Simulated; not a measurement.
# antiAuCu3-structured Zr3Al

Level of theory: DFT, PBEsol, scalar-relativistic, no spin polarisation; plane waves to 420 eV with PAW datasets, Γ-centred 8×8×8 mesh, 0.05 eV Gaussian smearing. The datasets are the program's generated set soft_2.

```xyz
4
Lattice="4.3295 0.0000 0.0000 0.0000 4.3295 0.0000 0.0000 0.0000 4.3295" Properties=species:S:1:pos:R:3 pbc="T T T"
Zr    0.0000    2.1648    2.1648
Zr    2.1648    2.1648    0.0000
Zr    2.1648    0.0000    2.1648
Al    0.0000    0.0000    0.0000
```

The start was a prototype's sites filled with these elements; the Crystallography Open Database holds the compound in this structure.

The cell is relaxed to zero pressure at this level.

The cell has space group Pm-3m (read at 0.01 Å). In it the stress is -0.04, -0.04, -0.04, 0.00, 0.00, 0.00 GPa and the largest force component 0.000 eV/Å. Each change below starts from this cell, without further relaxation. Stress is in GPa, positive in compression, in the order xx, yy, zz, yz, xz, xy; energies are counted from the cell above and are free energies with the smearing's entropy, which match forces and stress in a metal.

**Question.** What happens when atom 4 (Al) is moved by 0.20 Å along y?

**Answer.** The energy changes by 110.5 meV per cell, and the force on it along the shift is -1.119 eV/Å (−F/u = 5.59 eV/Å²). Stress: 0.47, 0.79, 0.47, 0.00, 0.00, 0.00.
| atom | Fx (eV/Å) | Fy | Fz |
| --- | --- | --- | --- |
| Zr1 | 0.000 | 0.430 | 0.000 |
| Zr2 | 0.000 | 0.430 | 0.000 |
| Zr3 | 0.000 | 0.260 | 0.000 |
| Al4 | 0.000 | -1.119 | 0.000 |
In a harmonic crystal the energy would rise by −½F·u = ½ × 5.59 × 0.20² eV = 111.9 meV, which matches.

**Question.** What stress follows from an engineering strain of 1 % in zz, atoms carried along?

**Answer.** -0.83, -0.83, -1.58, 0.00, 0.00, 0.00 GPa; the energy changes by 4.1 meV per cell.
The change of the stress over the strain gives a clamped-atom stiffness of about 154 GPa for this component, a secant value that lies under the elastic constant in tension and over it in compression, by several per cent for each per cent of strain.
In a harmonic crystal the energy would rise by V(½Cε² − σ₀ε), with σ₀ the stress of the unstrained cell, = 4.1 meV, which matches. The relaxed cell is 4 % smaller in volume than the cell of this structure in the Crystallography Open Database (21.18 Å³/atom, 1990).

The Al sublattice sits in a well that is nearly harmonic over this shift. Since every periodic image of Al moves together, the restoring force measures Al against the Zr framework and contains no Al–Al spring. Zr1 and Zr2, whose nearest Al contacts have a component along the shift, take up the larger reactions. Zr3, whose nearest contacts lie perpendicular to it, still feels 0.260 eV/Å, so unstressed central springs between nearest neighbours cannot describe the bonding alone. The compressive stress, largest along y, reflects anharmonicity: shortened Al–Zr contacts repel more strongly than lengthened ones pull back.

Under axial strain, symmetry leaves no atom free to relax internally, so the clamped-atom stiffness is also the relaxed-atom one. The transverse stress is about half the axial one, which implies resistance to volume-conserving tetragonal distortion. The contracted cell probably reflects mainly PBEsol's tendency towards short bonds in early 4d metals, and would tend to stiffen both responses. Full mechanical stability would also require the response to shear strain.

Time and hardware: 3 timed runs behind this (PBEsol single point; inputs of 4 atoms) took 4.2 to 6.6 s of wall time each, on 4 threads (processor not recorded). The program was a development build.
